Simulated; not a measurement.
## Structure types of InAs compared at 28 GPa

Structure types of InAs are relaxed in primitive cells with their symmetry kept at 28 GPa, on PAW files; LAPW relaxes the small cells further and takes the PAW cell for the others (marked *). The enthalpy is E + pV at zero temperature, without zero-point motion. Only the types listed were tried, and differences under about 5 meV/atom are mesh noise. The real phase may be another.

Computed with an electronic-structure code; functional PBE, scalar-relativistic. Settings: Fermi–Dirac smearing of 0.05 eV, no spin polarisation. Methods: LAPW: all electrons, basis error target 0.5 meV/atom; PAW: frozen-core files, cutoff 420 eV.

k meshes: rocksalt 13×13×13, CsCl 13×13×13, zincblende 12×12×12, wurtzite 9×9×5, NiAs 10×10×6.

Q: Which type is lowest in enthalpy, and by how much?

A: rocksalt, 64 meV/atom below CsCl. The whole table:

```csv
start type,ends as,"a, b, c (Å)",V (Å³/atom),"H − H(lowest), LAPW (meV/atom)","same, PAW"
rocksalt,"rocksalt, Fm-3m","5.290, 5.290, 5.290",18.51,0.0,0.0
CsCl,"CsCl, Pm-3m","3.274, 3.274, 3.274",17.55,64.3,64.6
zincblende,"zincblende, F-43m","5.614, 5.614, 5.614",22.12,569.3,568.8
wurtzite*,"wurtzite, P6_3mc","3.938, 3.938, 6.578",22.09,574.5,574.0
NiAs*,"NiAs, P6_3/mmc","3.642, 3.642, 6.492",18.65,76.0,76.1
```

Q: Split the lead of rocksalt over CsCl into energy and pV.

A: For CsCl less rocksalt: ΔE = +231.1 meV/atom, and p·ΔV = 28 GPa × -0.9541 Å³ × 6.242 meV/(GPa·Å³) = -166.7 meV/atom, together 64.4 meV/atom. rocksalt wins by its internal energy, though it is the less dense.

Q: Would CsCl gain on rocksalt at higher pressure?

A: Yes: dH/dp = V, and its volume is smaller by 0.95 Å³/atom. Held constant, that would close the gap after about 11 GPa more, a rough figure, since the volume difference changes with pressure.

Run times: 10 timed runs behind this (inputs of 2 to 4 atoms) took 4.9 to 48 s of wall time each (median 17 s), on one thread of AMD EPYC 9R45 (Zen 5). Launch command: `dft run input.yaml --threads 1 --pin off --max-ram 3584MiB --backend cpu --events-out ev --progress --plain --runs-dir out`. The hosts were shared, and the program was a development build.
